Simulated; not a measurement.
input.yaml

```yaml
crystal:
  lattice:
    - [1.774144987, -5.5444316501, 0.0]
    - [1.774144987, 5.5444316501, 0.0]
    - [0.0, 0.0, 4.6052275547]
  atoms:
    - { symbol: As, position: [0.1042544959, 0.8957455041, 0.9264712218] }
    - { symbol: As, position: [0.6042544959, 0.3957455041, 0.5735287782] }
    - { symbol: As, position: [0.8957455041, 0.1042544959, 0.0735287782] }
    - { symbol: As, position: [0.3957455041, 0.6042544959, 0.4264712218] }
hamiltonian:
  xc: r2scan
  pseudopotentials:
    kind: paw
    paw:
      As: "pseudopotentials/As.paw"
basis:
  ecutwfc: 500
  fft_grid_basis: typed
kpoints:
  mp_grid: { grid: [10, 10, 8], shift: [0, 0, 0] }
magnetization:
  spin_polarized: false
scf:
  occupations: { method: fermi_dirac, width: 0.1 }
  lower_state_search: "off"
output:
  stress: true
```

Output

```
Engine: dft, x86_64-unknown-linux-gnu
Pseudopotentials: kind: paw
Pseudopotential: As, paw, valence charge 15, recommended cutoff 500 eV (meta_gga) 
Functional definition: r2SCAN
  parameter k0 = 0.174
  parameter k1 = 0.065
  parameter a1 = 4.9479
  exchange = r2scan_x(k0 = k0, k1 = k1, a1 = a1)
  correlation = r2scan_c
Crystal: 4 atoms, lattice volume = 90.600 Å³
Basis set: ecut = 500 eV, 2319 PW (Γ), exchange–correlation on 180×180×144 points (64 copies of the dense FFT grid, shifted against one another)
Bands: 35, of which v1, the nominal top of the filled ones, is band 30 counted from 1 (29 counted from 0)
Symmetry: 8 space group operations
Space group: Cmce (ITA 64), of the structure as read, at distance tolerance 4.5e-5 Å
k-points: 155 of 800
Non-local potential: As, projectors of the file, l = 0: 2, l = 1: 2, l = 2: 3, l = 3: 1
PAW form: soft (Blöchl's): semilocal exchange-correlation on the pseudo side does not see the compensation charge
PAW frozen core: As, regenerated for the run's functional (the file was generated under x = pbe(κ = 0.804, μ = 0.2195149727645171), c = pbe(β = 0.06672455060314922))
PAW one-centre angular grid: As, 590 points (default); XC on 160 Gauss nodes
Initial density: superposition of atomic densities (neutral atoms: chi_scale 0, normalization atom), corrected by the library's trained network
Initial wavefunctions: pseudopotential atomic-orbital guess
Functional: x = r2scan, c = r2scan; τ floored in thin density (d = 2e-4 eV/Å³)
SCF iter   1: F=-19458.167490 eV  HF=-19458.155936 eV  |F-HF|=1.16e-2  |Δ(HF+E_count)|=         —  Δρ=3.41e-3  dr2=8.72e-3  dr2_τ=9.73e-3  ethr=1.77e-3  ⟨swp⟩=5.8  Hψ=21154  notcnv=0
SCF iter   2: F=-19458.177253 eV  HF=-19458.176867 eV  |F-HF|=3.87e-4  |Δ(HF+E_count)|=   2.09e-2  Δρ=2.27e-3  dr2=4.09e-3  dr2_τ=4.34e-5  ethr=1.45e-5  ⟨swp⟩=2.0  Hψ=12706  notcnv=0  defer=4
SCF iter   3: F=-19458.177637 eV  HF=-19458.177598 eV  |F-HF|=3.88e-5  |Δ(HF+E_count)|=   7.32e-4  Δρ=1.34e-3  dr2=1.66e-3  dr2_τ=1.34e-5  ethr=6.81e-6  ⟨swp⟩=1.0  Hψ=6041  notcnv=0  defer=4
SCF iter   4: F=-19458.177913 eV  HF=-19458.177917 eV  |F-HF|=4.16e-6  |Δ(HF+E_count)|=   3.19e-4  Δρ=2.17e-4  dr2=6.21e-5  dr2_τ=5.90e-7  ethr=2.76e-6  ⟨swp⟩=2.0  Hψ=7495  notcnv=0  defer=4
SCF iter   5: F=-19458.177907 eV  HF=-19458.177909 eV  |F-HF|=1.63e-6  |Δ(HF+E_count)|=   8.02e-6  Δρ=5.03e-5  dr2=6.15e-6  dr2_τ=3.61e-8  ethr=1.03e-7  ⟨swp⟩=2.0  Hψ=6929  notcnv=0  defer=4
SCF iter   6: F=-19458.177909 eV  HF=-19458.177909 eV  |F-HF|=3.16e-7  |Δ(HF+E_count)|=   2.97e-7  Δρ=2.10e-5  dr2=1.01e-6  dr2_τ=6.41e-9  ethr=1.02e-8  ⟨swp⟩=2.0  Hψ=6805  notcnv=0  defer=4
SCF iter   7: F=-19458.177909 eV  HF=-19458.177909 eV  |F-HF|=4.85e-8  |Δ(HF+E_count)|=   6.73e-8  Δρ=6.86e-6  dr2=1.23e-7  dr2_τ=1.10e-9  ethr=1.69e-9  ⟨swp⟩=2.0  Hψ=6454  notcnv=0  defer=4
SCF iter   8: F=-19458.177909 eV  HF=-19458.177909 eV  |F-HF|=3.97e-9  |Δ(HF+E_count)|=  4.80e-10  Δρ=1.87e-6  dr2=8.78e-9  dr2_τ=5.07e-11  ethr=1.67e-10  ⟨swp⟩=4.0  Hψ=16419  notcnv=0
SCF 1 converged in 8 iterations: F = -19458.177909 eV  dr2 = 8.78e-9
SCF converged after 8 iterations
Free energy (F): -19458.177909 eV
Harris-Foulkes:  -19458.177909 eV  (|F-HF|=3.97e-9)
Internal energy: -19458.174769 eV  (E = F + TS)
E sigma→0 (E₀):  -19458.176339 eV
Entropy (-TS):   -0.003141 eV (-0.785 meV/atom)
Fermi energy:    9.859856 eV
--- Per-component energies (eV) ---
  E_band       = -1027.738498
  E_kinetic    = 414.074696
  E_local      = -7356.963956  (includes V_loc(G=0)·N_el)
  E_nonlocal   = -2680.237385
  E_hartree    = 4016.897230
  E_xc         = -298.289475
  E_vxc        = -339.751733  (∫ρ·V_xc dr)
  E_paw        = -7388.975259  (= ΣΔE_a)
  E_vpaw       = 883.479144  (= ΣTr[D̂ρ^β])
  E_aug_tail   = -0.000026  (compensation charges beyond the density's cutoff)
  E_vtau       = 17.858642  (kinetic-family band-sum trace: ∫τ·v_τ [+ j·A + Jᵃ·Aᵃ] dr)
  E_ewald      = -6158.850963
  E_core_change = -5.829631  (= ΣΔE_core)
  E_smearing   = -0.003141  (= −TS)
  E_closure    = -0.000000  (closes the sum)
  Σ components = -19458.177909   (vs F -19458.177909, Δ=0.00e0)
--- Stress (GPa, compression-positive) ---
        7.051030       0.000000       0.000000
        0.000000       5.891546       0.000000
        0.000000       0.000000       6.070789
  P = ⅓ Tr σ = 6.3378 GPa (63.378 kbar)
```

Launched by

```sh
dft run input.yaml --threads 1 --pin off --max-ram 3584MiB --backend cpu --events-out ev --progress --plain --runs-dir out
```

On 1 thread of Intel(R) Xeon(R) Platinum 8259CL CPU @ 2.50GHz (Skylake/Cascade Lake) (shared host) this took about 84 s of wall time and 83 s of CPU time.
